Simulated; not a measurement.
The calculation used DFT PBE, scalar-relativistic, plane waves, PAW. Settings: cutoff 420 eV, Γ-centred meshes spaced at most about 0.3 Å⁻¹, and about 0.25 Å⁻¹ or finer for metals (2π included), Gaussian smearing. No spin polarisation.

All energies are static (0 K, no zero-point motion).

Question: Order these relaxed structures of ScGe4 by energy, lowest first, with the energy over the lowest of them.
A.

```xyz
10
Lattice="-4.1446 4.1446 3.2128 4.1446 -4.1446 3.2128 4.1446 4.1446 -3.2128" Properties=species:S:1:pos:R:3 pbc="T T T"
Sc    0.0000    0.0000    0.0000
Sc    0.0000    0.0000    3.2128
Ge   -1.2496    2.8951    1.2462
Ge    1.2496    5.3942    1.2462
Ge    5.3942   -1.2496    1.2462
Ge    2.8951    1.2496    1.2462
Ge    1.2496    2.8951    1.9666
Ge   -1.2496    5.3942    1.9666
Ge    2.8951   -1.2496    1.9666
Ge    5.3942    1.2496    1.9666
```

B.

```xyz
5
Lattice="4.0061 0.0000 0.0000 0.0000 6.2256 0.0000 -0.1805 0.0000 4.2007" Properties=species:S:1:pos:R:3 pbc="T T T"
Sc    1.9128    3.0281    2.1004
Ge    3.0682    5.4653    3.0485
Ge    2.0031    1.1742    0.0000
Ge    0.7573    5.4653    1.1523
Ge    0.0000    3.0303    0.0000
```

C.

```xyz
5
Lattice="5.0982 0.0000 0.0000 0.0000 5.0982 0.0000 0.0000 0.0000 5.0982" Properties=species:S:1:pos:R:3 pbc="T T T"
Sc    2.5491    2.5491    2.5491
Ge    0.0000    2.5491    2.5491
Ge    2.5491    0.0000    2.5491
Ge    0.0000    0.0000    0.0000
Ge    2.5491    2.5491    0.0000
```

Answer: B (0 meV/atom), A (233 meV/atom), C (706 meV/atom). Forms: B P2; A I4/mcm; C Pm-3m. Counting Ge atoms around Sc (those within 1.25 times the shortest such distance or 1.15 times the sum of covalent radii; a plus sign parts nearer from farther groups): B has Sc 8; A has Sc 8+8; C has Sc 6. B holds Ge–Ge chains (shortest 2.54 Å); A holds Ge–Ge bonds in all directions (shortest 2.44 Å) (bonds between like non-metal atoms; other contacts aren't counted). All come from invented guesses. The lowest form computed isn't among them: it has space group P4/mmm (No. 123), 21.0 Å³/atom and lies 68 meV/atom below the best shown.

Cells relaxed within their symmetry can be saddle points. Some types were kept out of the candidates beforehand, so the set may lack a known form.
